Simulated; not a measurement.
# Charge transition levels of a B vacancy in zincblende BN

Supercell of 63 atoms (a = 7.212 Å, b = 7.212 Å, c = 7.212 Å, α = 90.00°, β = 90.00°, γ = 90.00°), the single k point (¼, ¼, ¼) without its symmetry partners, the program with PAW and plane waves, without spin–orbit coupling. Each charge state was relaxed with PBEsol; where several starts ran, each row takes the lowest. The valence top and gap of the host come from its small cell on a dense mesh, with the band extrema sought between the mesh points, lined up by the mean potential. Energies hold the monopole and alignment terms (assumed dielectric constant 7.1) and put the Fermi level at the host's valence top.

PBEsol (host gap 4.30 eV):

```tsv
charge	energy less that of q = +1 (eV)	moment (μB)	nearest atoms to the placed atom or the middle of the vacant sites (Å)
+1*	0.000	2.0	N 1.70, N 1.70, N 1.71, N 1.73
0	-0.199	3.0	N 1.69, N 1.69, N 1.69, N 1.71
−1	0.862	2.0	N 1.67, N 1.69, N 1.69, N 1.70
−2	3.018	1.0	N 1.68, N 1.69, N 1.69, N 1.69
−3	6.042	0 (no spin)	N 1.68, N 1.69, N 1.69, N 1.69
```

(1) Where do the PBEsol transition levels lie? A level (q/q′) is [E(q′) − E(q)]/(q − q′).

* the charge sits partly or wholly in a band of the host, so this cell can't place a level with this state, and a match or miss with it says little.

A level within a few tenths of an eV of an edge may be shallow, or near the edge only because that functional's gap is too small. A cell of this size at one k point can't place a shallow carrier.

Semilocal functionals tend to spread a hole or an electron that a hybrid traps.

The alignment term reaches 0.40 eV here, and the levels are uncertain by a good part of that.

By PBEsol the host's top filled band at this k point lies 0.38 eV below the valence top and its lowest empty band 1.15 eV above the conduction edge. A charge in those bands shifts the levels by as much, and the point-charge term doesn't apply to it.

A level outside the gap means that one of its two charge states isn't stable for a Fermi level in the gap, in this cell.

Results:

(1) Among the charges computed, from the valence top: (+1/0) at -0.20 eV (with a starred state), below the gap; (0/−1) at 1.06 eV; (−1/−2) at 2.16 eV; (−2/−3) at 3.02 eV.

The boron vacancy acts as a deep, multiple acceptor: the level at 1.06 eV lies low in the gap, that at 2.16 eV near the middle and that at 3.02 eV in the upper part. The electrons enter nitrogen 2p dangling-bond states, which in an ideal tetrahedral vacancy form a threefold-degenerate set. Half filling with parallel spins accounts for the neutral moment of 3.0 μB, and pairing for its fall to 2.0 and then 1.0 μB as electrons are added. Three added electrons would complete the set. Their mutual repulsion in these compact orbitals probably keeps the successive levels well apart, so the singly and doubly negative states each have their own range of Fermi level. The neighbouring nitrogen distances hardly change from neutral to triply negative, which suggests largely nonbonding orbitals. In n-type material the vacancy would therefore take up electrons and compensate donors, but how strongly depends on its concentration, which transition levels alone don't give.

Wall-clock times, where recorded: PBEsol single point (2 runs, 2 to 12 atoms), 0.5 to 3.6 s each on 7 to 8 threads, plus one NVIDIA GB300 GPU for one of the runs; PBEsol relaxation (5 runs, 63 atoms), 9.2 to 31 s each on 2 to 7 threads, plus one NVIDIA H100 GPU for 4 of the runs. They ran on 2 to 8 threads of AMD EPYC 7R13 or Arm Neoverse V2 (where recorded), plus one NVIDIA GB300 or H100 GPU for 5 of the runs. Launch command of the longest: `dft run in.yaml --threads 7 --pin off --max-ram 13300MiB --runs-dir r --events-out ev --progress --plain`. This isn't a like-for-like benchmark. Some machines were shared with other jobs. The program was a development build.
